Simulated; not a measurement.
Computed with DFT PBE, scalar-relativistic, plane waves, PAW. Settings: cutoff 420 eV, Γ-centred meshes spaced at most about 0.3 Å⁻¹, and about 0.25 Å⁻¹ or finer for metals (2π included), Gaussian smearing. No spin polarisation.

Each guess is relaxed in cell and atoms at zero pressure, on a coarse mesh first where it starts far from rest and then on a converged one. The steps can't lower the symmetry of the start, but it can rise. Energies are static (0 K, no zero-point motion).

Two unrelaxed guesses for Si₃As₂:

A.

```cif
data_structure
_symmetry_space_group_name_H-M 'P6/mmm'
_symmetry_Int_Tables_number 191
_cell_length_a 3.8345
_cell_length_b 3.8345
_cell_length_c 7.1165
_cell_angle_alpha 90.000
_cell_angle_beta 90.000
_cell_angle_gamma 120.000
_cell_volume 90.62
loop_
_atom_site_label
_atom_site_type_symbol
_atom_site_symmetry_multiplicity
_atom_site_Wyckoff_symbol
_atom_site_fract_x
_atom_site_fract_y
_atom_site_fract_z
_atom_site_occupancy
Si1 Si 2 e 0.00000 0.00000 0.62181 1
Si2 Si 1 a 0.00000 0.00000 0.00000 1
As1 As 2 c 0.33333 0.66667 0.00000 1
```

B.

```cif
data_structure
_symmetry_space_group_name_H-M 'Pm-3m'
_symmetry_Int_Tables_number 221
_cell_length_a 4.7198
_cell_length_b 4.7198
_cell_length_c 4.7198
_cell_angle_alpha 90.000
_cell_angle_beta 90.000
_cell_angle_gamma 90.000
_cell_volume 105.14
loop_
_atom_site_label
_atom_site_type_symbol
_atom_site_symmetry_multiplicity
_atom_site_Wyckoff_symbol
_atom_site_fract_x
_atom_site_fract_y
_atom_site_fract_z
_atom_site_occupancy
Si1 Si 3 c 0.00000 0.50000 0.50000 1
As1 As 1 a 0.00000 0.00000 0.00000 1
As2 As 1 b 0.50000 0.50000 0.50000 1
```

Problem. Which guess leads to the lower structure, and by how much?

Solution. B ends lower, by 39 meV/atom. A: P6/mmm at 18.1 Å³/atom → P6/mmm at 26.8 Å³/atom; B: Pm-3m at 21.0 Å³/atom → Pm-3m at 22.1 Å³/atom. Counting As atoms around Si (those within 1.25 times the shortest such distance or 1.15 times the sum of covalent radii; the shortest distance is added where it is long for a bond; a slash parts the counts of unlike sites), the end of A has Si 6 from 2.7 Å/6 from 3.6 Å and the end of B has Si 2. The end of A holds Si–Si chains (shortest 2.26 Å); in the end of B the shortest Si–Si distance is 3.40 Å. End of A. Conventional cell: a = 4.705 Å, c = 6.988 Å. Si on a site of symmetry 6mm has 2 Si at 2.26–2.37 Å; around Si on a site of symmetry 6/mmm lie 2 Si at 2.37 Å and 6 As at 2.72 Å; As has 3 Si at 2.72 Å and 3 As at 2.72 Å. End of B. Conventional cell: a = 4.801 Å. Around Si lie 2 As at 2.40 Å, 4 As at 3.40 Å and 8 Si at 3.40 Å; As on its first site has 12 Si at 3.40 Å (long contacts); As on its second site has 6 Si at 2.40 Å.

Ends held by symmetry can be saddle points. Neither end is the lowest form computed: that has space group R-3m (No. 166) and lies 0.98 eV/atom below the better end. Even the lowest of the cells shown lies +1.08 eV/atom against the elements. Some candidate types were left out of the draw beforehand, so a known form may be missing.
